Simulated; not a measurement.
ReI4 (Cmmm) at 2 levels of theory

One geometry, relaxed with PBE; plane waves with PAW potentials, scalar-relativistic. Collinear spin, ending at 2.3 μB a primitive cell. Gaps are the least over mesh and band path; pressure is positive in compression.

```cif
data_structure
_symmetry_space_group_name_H-M 'Cmmm'
_symmetry_Int_Tables_number 65
_cell_length_a 9.6045
_cell_length_b 11.4197
_cell_length_c 3.9154
_cell_angle_alpha 90.000
_cell_angle_beta 90.000
_cell_angle_gamma 90.000
_cell_volume 429.45
loop_
_atom_site_label
_atom_site_type_symbol
_atom_site_symmetry_multiplicity
_atom_site_Wyckoff_symbol
_atom_site_fract_x
_atom_site_fract_y
_atom_site_fract_z
_atom_site_occupancy
Re1 Re 2 c 0.00000 0.50000 0.50000 1
I1 I 4 h 0.27872 0.50000 0.50000 1
I2 I 4 i 0.00000 0.33017 0.00000 1
```

| level | cutoff (eV) | k mesh | gap (eV) | pressure (GPa) | largest moment (μB) |
| --- | --- | --- | --- | --- | --- |
| PBE | 420 | 4×4×8 | 0 | 0.0 | 1.59 |

**Question.** What comes out on the same cell with r2SCAN?

**Answer.**
```json
{"level": "r2SCAN", "cutoff (eV)": "500", "k mesh": "4×4×8", "gap (eV)": "0", "pressure (GPa)": "-0.2", "largest moment (μB)": "1.82"}
```

The state reached may not be the lowest one. Spin-orbit coupling matters for the bands of heavy elements and is left out. The cell holds layers, chains or molecules and no dispersion correction was added, so their binding is poorly described.

The cell was found from a structure generator's guess, not taken from experiment.

Cost: 4 of the runs behind this (inputs of 5 atoms) took 70 s to 20 min of wall time each, on one thread of Intel Xeon Platinum 8375C (Ice Lake). For example: r2SCAN single point, 5.3 min; PBE cell relaxation (2 runs), 70 s to 20 min each. The times give a sense of scale, and aren't a controlled comparison. The hosts were shared with other jobs. The program was a development build.
